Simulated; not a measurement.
## Structure search for Be4TeSe3

Computed with an electronic-structure code, DFT PBE, scalar-relativistic, plane waves, PAW. All cells share a 420 eV cutoff and Γ-centred k meshes spaced at most about 0.3 Å⁻¹ (2π included). No spin polarisation.

Energies over the elements count from the elements' standard structures at the same level, with no fitted energy shifts.

Temperature and zero-point effects are left out. The comparison covers the computed candidates alone. Spin–orbit coupling, which can matter for Te, is left out. Kohn–Sham gaps at this level usually fall short of measured ones. The missing spin–orbit coupling can work the other way here. The reference forms of Se and Te are held partly by dispersion forces, which this level lacks.

Invented guesses were relaxed alike, and ends that match in structure were merged. ΔE counts from the first row. Coordination counts Se or Te atoms around Be (for each partner element, those within 1.25 times its shortest distance or 1.15 times the sum of covalent radii, where it is the nearest in units of that sum or under 1.3).

```tsv
#	reached from	type and space group	atoms	Å³/atom	coordination	ΔE (meV/atom)	gap on mesh (eV)
1	a cell proposed by chemical analogy	I-42m (No. 121)	8	18.6	Be 4	0	2.34
2	a cell proposed by chemical analogy	Pmn2_1 (No. 31)	16	18.6	Be 4	2	2.90
3	a cell proposed by chemical analogy	P-4m2 (No. 115)	8	18.6	Be 4	3	2.16
4	a cell proposed by chemical analogy	P-43m (No. 215)	8	18.7	Be 4	7	2.07
5	a cell proposed by chemical analogy	R3m (No. 160)	8	18.7	Be 4	9	1.67
```

The first two are tied within the noise. The first: Space group I-42m (No. 121), tetragonal, a = 5.303 Å, c = 10.596 Å. Be is surrounded by 3 Se at 2.25–2.27 Å and 1 Te at 2.41 Å; around Te lie 4 Be at 2.41 Å; Se on a site of symmetry -4 is surrounded by 4 Be at 2.27 Å; Se on a site of symmetry -42m has 4 Be at 2.25 Å. Its energy over the elements is −0.663 eV/atom. A negative formation energy is needed for stability but isn't enough: competing phases decide. An observed structure of this formula, if there is one, may be missing.

```cif
data_structure
_symmetry_space_group_name_H-M 'P 1'
_symmetry_Int_Tables_number 1
_cell_length_a 6.4909
_cell_length_b 6.4909
_cell_length_c 6.4909
_cell_angle_alpha 131.780
_cell_angle_beta 131.780
_cell_angle_gamma 70.577
_cell_volume 148.99
loop_
_atom_site_label
_atom_site_type_symbol
_atom_site_fract_x
_atom_site_fract_y
_atom_site_fract_z
_atom_site_occupancy
Be1 Be 0.86668 0.39312 0.00000 1
Be2 Be 0.39312 0.86668 0.00000 1
Be3 Be 0.13332 0.13332 0.52644 1
Be4 Be 0.60688 0.60688 0.47356 1
Te1 Te 0.00000 0.00000 0.00000 1
Se1 Se 0.25000 0.75000 0.50000 1
Se2 Se 0.75000 0.25000 0.50000 1
Se3 Se 0.50000 0.50000 0.00000 1
```

The second: Space group Pmn2_1 (No. 31), orthorhombic, a = 7.476 Å, b = 6.471 Å, c = 6.162 Å. Be on a site of symmetry m has 3 Se at 2.26 Å and 1 Te at 2.42 Å; around Be on a site of symmetry 1 lie 3 Se at 2.24–2.26 Å and 1 Te at 2.42 Å; Te is surrounded by 4 Be at 2.42–2.43 Å; Se on a site of symmetry m is surrounded by 4 Be at 2.24–2.26 Å; 2 more sites not described. Counting Se or Te atoms around Be, the first and the second both have Be 4. Cells relaxed within their symmetry can be saddle points.

```
Be Te Se
1.0
     7.47594    0.00000    0.00000
     0.00000    6.47098    0.00000
     0.00000    0.00000    6.16215
Be Te Se
8 2 6
Direct
  0.50000 0.81198 0.36710
  0.73738 0.65788 0.86767
  0.26262 0.65788 0.86767
  0.00000 0.83847 0.39520
  0.50000 0.16153 0.89520
  0.23738 0.34212 0.36767
  0.00000 0.18802 0.86710
  0.76262 0.34212 0.36767
  0.00000 0.83558 0.00072
  0.50000 0.16442 0.50072
  0.50000 0.82620 0.00047
  0.75107 0.66479 0.50058
  0.24893 0.66479 0.50058
  0.25107 0.33521 0.00058
  0.00000 0.17380 0.50047
  0.74893 0.33521 0.00058
```
